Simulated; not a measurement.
Level of theory: DFT, PBE+U (U_eff = 4 eV on X's open shell), scalar-relativistic, collinear spin; plane waves to 420 eV with PAW datasets, Γ-centred 6×6×3 mesh, 0.05 eV Gaussian smearing; PAW files: the program's generated set soft_2.

A crystal of composition XCl3, relaxed at this level of theory, gives this pattern between 10° and 80°.

Cu Kα1 powder pattern (kinematic, no thermal factors).
```tsv
2θ (°)	relative intensity
18.50	100
26.28	4
32.34	8
37.51	45
42.14	42
46.38	2
54.09	28
57.67	19
64.44	2
67.68	9
70.85	8
```

Which lattice and cell does the pattern come from?

Cubic, space group Pm-3m (No. 221), a = 4.792 Å, b = 4.792 Å, c = 4.792 Å, α = 90.00°, β = 90.00°, γ = 90.00°. The line positions fix the lattice at most, not the space group, and lines under 1 % of the strongest aren't listed; this is the group of the computed cell.

A compound XCl3 has these computed properties.

```
Band gap                       : 0.53 eV
Smallest direct gap            : 0.53 eV (over both spins)
Magnetic state                 : antiferromagnetic
Site spin moments              : X 3.86, -3.86 μB
Spin moment of the cell        : 0.00 μB
Bader charges                  : X 1.57; Cl -0.52 e
Bulk modulus (Birch–Murnaghan) : 44 GPa
Pressure derivative B0′        : 4.6
Shear modulus (Hill)           : 24 GPa
Young's modulus                : 61 GPa
Poisson's ratio                : 0.27
Elastically stable             : yes
```

Sites: X on 1a, Cl on 3d.

Which element is X?
A. Cr
B. Co
C. Fe
D. Mn

C. X is Fe, so the compound is FeCl3.

This is a trial structure; measured cells of the compound in the Crystallography Open Database are in space group R-3. The ideal cubic cell shuts out tilts of the octahedra, which such structures often take.

With a Hubbard U or exact exchange the result depends on the state in which the open shell ends, and a lower one can't be excluded. The program warned that the potential is rough where the density is thin (voids or gaps), so long spacings are poorly fixed. Site moments are of spin, integrated over atomic spheres.

Cost: 9 of the runs behind this (inputs of 8 atoms) took 13 s to 2.2 min of wall time each (median 21 s), on 2 threads of Arm Neoverse V1. Of these: PBE+U relaxation (7 runs), 13 to 23 s each; PBE+U elastic-constant run, 83 s. Launch command: `dft run input.yaml --threads 2 --pin off --max-ram 2662MiB --backend cpu --events-out ev --progress --plain --runs-dir out`. The times give a sense of scale, and aren't a controlled comparison. The hosts were shared, so the times are rough. The program was a development build.
